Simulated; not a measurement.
input.yaml

```yaml
crystal:
  lattice:
    - [2.7521713452, 0.0, 0.0]
    - [0.0, 2.7521713452, 0.0]
    - [0.0, 0.0, 2.7521713452]
  atoms:
    - { symbol: Ag, position: [0.0, 0.0, 0.0] }
hamiltonian:
  xc: pbe
  pseudopotentials:
    kind: paw
    paw:
      Ag: "pseudopotentials/Ag.paw"
basis:
  ecutwfc: 420
  fft_grid_basis: typed
kpoints:
  mp_grid: { grid: [6, 6, 6], shift: [0, 0, 0] }
magnetization:
  spin_polarized: false
scf:
  occupations: { method: fermi_dirac, width: 0.1 }
```

Output

```
Engine: dft, x86_64-unknown-linux-gnu
Pseudopotentials: kind: paw
Pseudopotential: Ag, paw, valence charge 19, recommended cutoff 420 eV (normal) 
Functional definition: PBE
  parameter kappa = 0.804
  parameter beta = 0.06672455060314922
  exchange = pbe_x(kappa = kappa, mu = beta*pi^2/3)
  correlation = pbe_c(beta = beta)
Crystal: 1 atoms, lattice volume = 20.846 Å³
Basis set: ecut = 420 eV, 437 PW (Γ)
Bands: 14, of which v1, the nominal top of the filled ones, is band 10 counted from 1 (9 counted from 0)
Symmetry: 48 space group operations
Space group: Pm-3m (ITA 221), of the structure as read, at distance tolerance 2.8e-5 Å
k-points: 20 of 216
Non-local potential: Ag, projectors of the file, l = 0: 3, l = 1: 2, l = 2: 2, l = 3: 1
PAW form: soft (Blöchl's): semilocal exchange-correlation on the pseudo side does not see the compensation charge
PAW one-centre angular grid: Ag, 590 points (default); XC on 64 Gauss nodes
Initial density: superposition of atomic densities (neutral atoms: chi_scale 0, normalization atom), corrected by the library's trained network
Initial wavefunctions: pseudopotential atomic-orbital guess
Functional: x = pbe(κ = 0.804, μ = 0.2195149727645171), c = pbe(β = 0.06672455060314922)
SCF iter   1: F=—  HF=-7590.234050 eV  |F-HF|=—  |Δ(HF+E_count)|=         —  Δρ=1.36e-3  dr2=2.66e-4  ethr=1.77e-3  ⟨swp⟩=4.8  Hψ=1397  notcnv=0
SCF iter   2: F=—  HF=-7590.234294 eV  |F-HF|=—  |Δ(HF+E_count)|=   2.44e-4  Δρ=5.39e-4  dr2=3.31e-5  ethr=1.40e-6  ⟨swp⟩=2.0  Hψ=552  notcnv=0
SCF iter   3: F=—  HF=-7590.234300 eV  |F-HF|=—  |Δ(HF+E_count)|=   5.54e-6  Δρ=1.37e-4  dr2=1.86e-6  ethr=1.74e-7  ⟨swp⟩=2.1  Hψ=353  notcnv=0
SCF iter   4: F=—  HF=-7590.234302 eV  |F-HF|=—  |Δ(HF+E_count)|=   2.48e-6  Δρ=2.83e-5  dr2=1.32e-7  ethr=9.79e-9  ⟨swp⟩=2.0  Hψ=375  notcnv=0
iter 5 did not close the SCF: its close was put off for the readings that it lacked (scf_convergence_deferred on its scf_iter line)
SCF iter   5: F=-7590.234302 eV  HF=-7590.234302 eV  |F-HF|=1.03e-9  |Δ(HF+E_count)|=   7.38e-9  Δρ=3.01e-6  dr2=7.37e-10  ethr=6.93e-10  ⟨swp⟩=2.1  Hψ=392  notcnv=0
SCF iter   6: F=-7590.234302 eV  HF=-7590.234302 eV  |F-HF|=4.55e-12  |Δ(HF+E_count)|=   1.19e-9  Δρ=2.63e-7  dr2=9.49e-12  ethr=3.88e-12  ⟨swp⟩=1.0  Hψ=752  notcnv=0
SCF 1 converged in 6 iterations: F = -7590.234302 eV  dr2 = 9.49e-12
SCF converged after 6 iterations
Free energy (F): -7590.234302 eV
Harris-Foulkes:  -7590.234302 eV  (|F-HF|=4.55e-12)
Internal energy: -7590.218344 eV  (E = F + TS)
E sigma→0 (E₀):  -7590.226323 eV
Entropy (-TS):   -0.015959 eV (-15.959 meV/atom)
Fermi energy:    13.257287 eV
--- Per-component energies (eV) ---
  E_band       = -305.973050
  E_kinetic    = 527.271863
  E_local      = -2595.877233  (includes V_loc(G=0)·N_el)
  E_nonlocal   = 80.252305
  E_hartree    = 1164.456425
  E_xc         = -184.317362
  E_vxc        = -234.111358  (∫ρ·V_xc dr)
  E_paw        = -3902.475968  (= ΣΔE_a)
  E_vpaw       = -412.421956  (= ΣTr[D̂ρ^β])
  E_aug_tail   = 0.000305  (compensation charges beyond the density's cutoff)
  E_ewald      = -2679.528678
  E_smearing   = -0.015959  (= −TS)
  E_closure    = 0.000000  (closes the sum)
  Σ components = -7590.234302   (vs F -7590.234302, Δ=0.00e0)
```

Command:

```sh
dft run input.yaml --threads 4 --pin off --max-ram 8192MiB --backend cpu --events-out ev --progress --plain --runs-dir out
```

On 4 threads of Intel(R) Xeon(R) 6975P-C (Granite Rapids) (shared host) this took about 0.16 s of wall time and 0.29 s of CPU time, with 0.31 GiB at the peak.
